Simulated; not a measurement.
A crystal relaxed with r2SCAN in a PAW code has space group Fm-3m (No. 225) and a = 4.706 Å.

```csv
atom,site,x,y,z
Xx,4a,0.0000,0.0000,0.0000
O,4b,0.5000,0.0000,0.0000
```

With r2SCAN the valence top lies at L and the conduction bottom at Γ, 0.10 eV higher; the smallest vertical gap, at Γ, is 1.45 eV. The HSE06 gap is indirect, 0.90 eV (L to Γ), below the direct gap of 2.27 eV at Γ. With PBE the bands overlap by 0.42 eV (counted from 1, band 13 peaks at L and band 14 bottoms out at Γ): no gap. Meshes: r2SCAN 10×10×10, HSE06 6×6×6, PBE 10×10×10.

Problem. Which element is Xx?
A. Hg
B. Cd
C. Zn
D. Mg

Solution. B. Xx is Cd: rocksalt CdO. Cd has 6 O at 2.35 Å; O has 6 Cd at 2.35 Å.

Calculated for a static, non-magnetic cell.

Spin-orbit coupling is left out.

Where bands overlap the cell is a metal at that level, and these k meshes limit energies, forces and stress. Overlaps of a few tenths of an eV in semilocal functionals can be an artefact that a hybrid or GW lifts.

The meshes of the hybrids are coarse, so their gaps aren't converged to the digits shown.

Wall times with 2 atoms in the input: PBE band structure, 0.9 s; r2SCAN single point, 1.6 s; PBE relaxation, 4.5 s; r2SCAN relaxation, 4.8 s; HSE06 single point, 19 s. They ran on 2 threads of Arm Neoverse V2. Each time covers all that its run computed. The hosts were shared with other jobs. The program was a development build.
